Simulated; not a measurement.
Method: DFT PBE, scalar-relativistic, plane waves, PAW. Cutoff 420 eV, Γ-centred meshes of about 0.25 Å⁻¹ or finer for metals and 0.3 Å⁻¹ for insulators (2π included), Gaussian smearing. No spin polarisation.

All energies are static (0 K, no zero-point motion).

Two forms of Na2ZnCu4 were relaxed alike.

A.

```
Na Zn Cu
1.0
     4.23400    0.00000    0.00000
     0.00000    4.23400    0.00000
     0.00000    0.00000    6.73210
Na Zn Cu
2 1 4
Direct
  0.50000 0.00000 0.76835
  0.00000 0.50000 0.23165
  0.50000 0.50000 0.00000
  0.50000 0.00000 0.28230
  0.00000 0.50000 0.71770
  0.50000 0.50000 0.50000
  0.00000 0.00000 0.50000
```

B.

```
Na Zn Cu
1.0
     4.23290    0.00000    0.00000
    -2.11645    3.66580    0.00000
     0.00000    0.00000    9.54692
Na Zn Cu
2 1 4
Direct
  0.00000 0.00000 0.80332
  0.00000 0.00000 0.19668
  0.00000 0.00000 0.50000
  0.33333 0.66667 0.50000
  0.66667 0.33333 0.50000
  0.33333 0.66667 0.00000
  0.66667 0.33333 0.00000
```

**Question.** Which is lower in energy, and by how much?

**Answer.** B is lower, by 85 meV/atom. A has space group P-4m2 (No. 115), 17.2 Å³/atom and no gap on its mesh; B has space group P6/mmm (No. 191), 21.2 Å³/atom and no gap. Counting all near atoms (those within 1.25 times the shortest distance at each site; a plus sign parts nearer from farther groups; a slash parts the counts of unlike sites), A has Na 11, Zn 8, Cu 4+6/12 and B has Na 7, Zn 6+2, Cu 3/6. The lower one is the more open, so pressure narrows the difference. Even the lower one lies +0.23 eV/atom against the reference forms of the elements (uncorrected), so neither is stable at this level. Both come from trial cells of a structure search, whose lowest cell (P6/mmm, 21.6 Å³/atom) lies 94 meV/atom below the lower of the two.

Cells relaxed within their symmetry can be saddle points. Some types were kept out of the candidates beforehand, so the set may lack a known form.

Cost: 3 of the runs behind this (PBE cell relaxation; inputs of 7 atoms) needed 2.5 to 2.9 min of wall time each, on one thread of Arm Neoverse V2. Launch command: `dft run input.yaml --threads 1 --pin off --max-ram 2560MiB --backend cpu --events-out ev --progress --plain --runs-dir out`. The hosts were shared, so the times are rough. The program was a development build.
